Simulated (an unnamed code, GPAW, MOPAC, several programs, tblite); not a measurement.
## Many methods on one cell: CdI₂ (1T monolayer)

A free-standing 1T monolayer of CdI₂, relaxed with r2SCAN in the unnamed code, was computed with several methods. The sheet's in-plane cell has a = 4.290 Å, b = 4.290 Å (γ = 120.0°), and its outermost atoms lie 3.43 Å apart along the normal. Cd is surrounded by 6 I at 3.01 Å; I is surrounded by 3 Cd at 3.01 Å. Computed, not measured; no magnetism was allowed, and whether the structure is a known phase isn't checked.

```cif
data_structure
_symmetry_space_group_name_H-M 'P 1'
_symmetry_Int_Tables_number 1
_cell_length_a 4.2899
_cell_length_b 4.2899
_cell_length_c 30.5733
_cell_angle_alpha 90.000
_cell_angle_beta 90.000
_cell_angle_gamma 120.000
_cell_volume 487.28
loop_
_atom_site_label
_atom_site_type_symbol
_atom_site_fract_x
_atom_site_fract_y
_atom_site_fract_z
_atom_site_occupancy
Cd1 Cd 0.00000 0.00000 0.29437 1
I1 I 0.33333 0.66667 0.35044 1
I2 I 0.66667 0.33333 0.23831 1
```
Two periodic directions, a and b.

Gaps and times are for a single point on this cell. Times are rough, from shared hosts (Arm Neoverse V1), and each method has its own mesh and cell size. PM6 (MOPAC), PM7 (MOPAC), GFN1-xTB (tblite), GFN2-xTB (tblite) treat a cluster of cells at its zone centre, which samples few k points: where these miss a band edge, the gap comes out too large for that reason alone. Gaps from k meshes are read at a limited set of points (mesh, symmetry points, PBE's band edges), so each method's own least gap may be somewhat smaller. xTB and the PM methods were fitted mostly to molecules, and can miss a solid's gap by electronvolts. Minimal bases can be far off for gaps. GLLB-SC's gap includes the derivative discontinuity. d marks a direct gap, i an indirect one (no mark: not told apart).

```
                              method              kind  gap (eV)  atoms computed  processor time
                         PM6 (MOPAC)    semi-empirical      5.93              27               -
                   GFN1-xTB (tblite)     tight binding      3.59              27               -
                   GFN2-xTB (tblite)     tight binding      4.38              27               -
                         PM7 (MOPAC)    semi-empirical      6.24              27               -
              PBE/single zeta (GPAW)       small basis    3.06 d               3               -
light PBE (260 eV and a coarse mesh)  light plane-wave    2.51 i               3             7 s
                                 PBE         semilocal    2.50 i               3            25 s
                      GLLB-SC (GPAW)   model potential      3.90               3               -
                              r2SCAN         semilocal    2.95 i               3            71 s
```

Against r2SCAN (2.95 eV) and with closed or daggered gaps left aside, the nearest gap at the points sampled is that of PBE/single zeta (GPAW) (+0.11 eV) and the farthest that of PM7 (MOPAC) (+3.29 eV). r2SCAN is only a yardstick of convenience: semilocal gaps usually lie below measured ones, which GLLB-SC and hybrids aim to mend.

No spin-orbit coupling is included; it can move band edges with weight on the heavy atoms by tenths of an eV.
